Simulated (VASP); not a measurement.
Wanted: the native input for a VASP 6.6.1 run.

| Quantity | Value |
| --- | --- |
| Task | single point |
| Functional | PBEsol |
| Potentials or basis | VASP PAW PBE potentials, release 64 (Cl) |
| Cutoff | 400 eV |
| k mesh | 1 × 1 × 1 |
| Occupations | gaussian, width 0.01 eV |
| Spin | no spin polarisation |
| Further INCAR settings | ALGO = Fast; EDIFF = 1e-06; ISYM = 0 |

The structure of Cl2 lies in POSCAR:

```
Cl                                      
1.0
   12.2435518912      0.0000000000      0.0000000000
    0.0000000000     12.7435518912      0.0000000000
    0.0000000000      0.0000000000     13.2435518912
  Cl            
     2
Selective dynamics
Direct
     0.5070694910999975    0.4647347348999986    0.5658264453999990   F   F   F
     0.4930923196144288    0.5422085986833837    0.4356922929697721   T   T   T
```

One way to write it, as run:

INCAR

```
SYSTEM = Cl
  PREC = Accurate
  ENCUT = 400
  EDIFF = 1E-6
  ISMEAR = 0
  SIGMA = 0.01
  LREAL = .FALSE.
  LASPH = .TRUE.
  NELM = 80
  ALGO = Fast
  ISIF = 2
  LWAVE = .FALSE.
  LCHARG = .FALSE.
  GGA = PS
  ISYM = 0
```

KPOINTS

```
regular mesh
0
G
  1 1 1
  0 0 0
```

Potentials or basis: VASP PAW PBE potentials, release 64 (Cl).

The run is started by

```console
$ cat potpaw_PBE.64/Cl/POTCAR > POTCAR
$ mpirun -np 4 vasp_gam > vasp.out
```

Results of the run:

* Largest force: 0.260 eV/Å
* Gap between the frontier levels: 3.03 eV

Caveat: the PAW data sets were made with another functional, which shifts forces and pressure a little.

It took 17 s on 4 MPI ranks on Intel(R) Xeon(R) Platinum 8488C (Sapphire Rapids) (shared host), peak memory 0.39 GiB a rank.
